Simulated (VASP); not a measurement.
CuO:

```
Cu O
1.0
     0.00000    2.32725    2.32725
     2.32725    0.00000    2.32725
     2.32725    2.32725    0.00000
Cu O
1 1
Cartesian
  0.0000 0.0000 0.0000
  1.1636 1.1636 1.1636
```

Measurements of this composition are mostly on another form, of space group No. 15.

```yaml
Program: VASP 6.6.1
Task: relaxation of cell and atoms
Functional: r2SCAN50
Potentials_or_basis: VASP PAW PBE potentials, release 64 (Cu, O)
Cutoff: 600 eV
k_mesh: 5 × 5 × 5
Occupations: gaussian, width 0.05 eV
Spin: no spin polarisation
```

At the start: pressure -18.9 GPa; volume 12.60 Å³/atom.

Q: How do energy, volume and symmetry change on relaxing?

A: Over 3 steps the energy falls by 121.5 meV/atom and the volume is 10.80 Å³/atom (-14.3 %); space group F-43m (No. 216, to 0.05 Å).

The path:
```csv
step,energy change (eV),largest force (eV/Å),pressure (GPa),volume (Å³)
1,0.0000,0.0000,-18.90,25.21
2,-0.1866,0.0000,13.61,20.17
3,-0.2430,0.0000,-0.25,21.61
```

Final structure:
```
Cu O
1.0
     0.00000    2.21068    2.21068
     2.21068    0.00000    2.21068
     2.21068    2.21068    0.00000
Cu O
1 1
Direct
  0.00000 0.00000 0.00000
  0.25000 0.25000 0.25000
```

Caveat: the k mesh is coarse (spacing up to 0.47 Å⁻¹), so the values aren't converged, least of all with exact exchange; the PAW data sets were made with another functional, which shifts forces and pressure a little; an odd number of electrons without spin polarisation forces a metal; a magnetic or distorted state may lie lower; the run has no spin polarisation.

The r2SCAN50 cell relaxation behind this (2 atoms in its input) took 23 min on one MPI rank of Intel Xeon Platinum 8488C (Sapphire Rapids). Command: `mpirun -np 1 vasp_std > vasp.out`. The host was shared with other jobs.
